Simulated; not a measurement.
TiO (zincblende structure)

Level of theory: DFT, PBE+U (U_eff = 3 eV on Ti 3d), scalar-relativistic, collinear spin; plane waves to 420 eV with PAW datasets, Γ-centred 10×10×10 mesh, 0.05 eV Gaussian smearing. The datasets are the program's generated set soft_2.

```
Ti O
1.0
     0.00000    2.40357    2.40357
     2.40357    0.00000    2.40357
     2.40357    2.40357    0.00000
Ti O
1 1
Direct
  0.00000 0.00000 0.00000
  0.25000 0.25000 0.25000
```

The start was a prototype's sites filled with these elements. The Crystallography Open Database lists the compound in space groups C2/m, P-6m2, so this is a trial structure.

Magnetic state: ferromagnetic, site spin moments Ti 1.10 μB.

Task: Which orbitals carry the states at the Fermi level, and how many states are there?

Result: Within 0.1 eV of it: Ti 3d 44 %, Ti 4s 29 %, O 2p 20 % (shares among the projected shells; no valence p shell of Ti is among them). The density of states at the Fermi level is about 0.26 states/eV per cell, averaged over 0.3 eV.

Density of states (tetrahedra, averaged over 0.3 eV; states/eV per cell of 2 atoms; energy in eV from the Fermi level):

```json
{"E (eV)": "-5.80", "DOS": "5.65"}
{"E (eV)": "-5.50", "DOS": "1.54"}
{"E (eV)": "-5.20", "DOS": "0.00"}
{"E (eV)": "-4.90", "DOS": "0.00"}
{"E (eV)": "-4.60", "DOS": "0.00"}
{"E (eV)": "-4.30", "DOS": "0.00"}
{"E (eV)": "-4.00", "DOS": "0.00"}
{"E (eV)": "-3.70", "DOS": "0.00"}
{"E (eV)": "-3.40", "DOS": "0.00"}
{"E (eV)": "-3.10", "DOS": "0.00"}
{"E (eV)": "-2.80", "DOS": "0.00"}
{"E (eV)": "-2.50", "DOS": "0.15"}
{"E (eV)": "-2.20", "DOS": "0.99"}
{"E (eV)": "-1.90", "DOS": "1.20"}
{"E (eV)": "-1.60", "DOS": "1.22"}
{"E (eV)": "-1.30", "DOS": "0.85"}
{"E (eV)": "-1.00", "DOS": "0.63"}
{"E (eV)": "-0.70", "DOS": "0.59"}
{"E (eV)": "-0.40", "DOS": "0.62"}
{"E (eV)": "-0.10", "DOS": "0.44"}
{"E (eV)": "0.20", "DOS": "0.82"}
{"E (eV)": "0.50", "DOS": "1.87"}
{"E (eV)": "0.80", "DOS": "2.38"}
{"E (eV)": "1.10", "DOS": "1.11"}
{"E (eV)": "1.40", "DOS": "3.22"}
{"E (eV)": "1.70", "DOS": "3.40"}
{"E (eV)": "2.00", "DOS": "3.07"}
{"E (eV)": "2.30", "DOS": "1.11"}
{"E (eV)": "2.60", "DOS": "1.83"}
{"E (eV)": "2.90", "DOS": "1.77"}
{"E (eV)": "3.20", "DOS": "1.85"}
{"E (eV)": "3.50", "DOS": "2.46"}
{"E (eV)": "3.80", "DOS": "2.50"}
{"E (eV)": "4.10", "DOS": "1.85"}
{"E (eV)": "4.40", "DOS": "0.58"}
{"E (eV)": "4.70", "DOS": "0.51"}
{"E (eV)": "5.00", "DOS": "0.50"}
```

With a Hubbard U or exact exchange the result depends on the state in which the open shell ends, and a lower one can't be excluded. The order of the orbitals lowers the symmetry, along an axis that is one of several equivalent ones. Site moments are of spin, integrated over atomic spheres. The moments were started parallel, and the real magnetic order may be another.

Time and hardware: the run behind this (2 atoms in its input, 2 SCF iterations) took 27 s of wall time on 2 threads of Arm Neoverse V1, with a peak memory of 0.41 GiB. Launch command: `dft run input.yaml --threads 2 --pin off --max-ram 2662MiB --backend cpu --events-out ev --progress --plain --runs-dir out`. The host was shared with other jobs. The program was a development build.
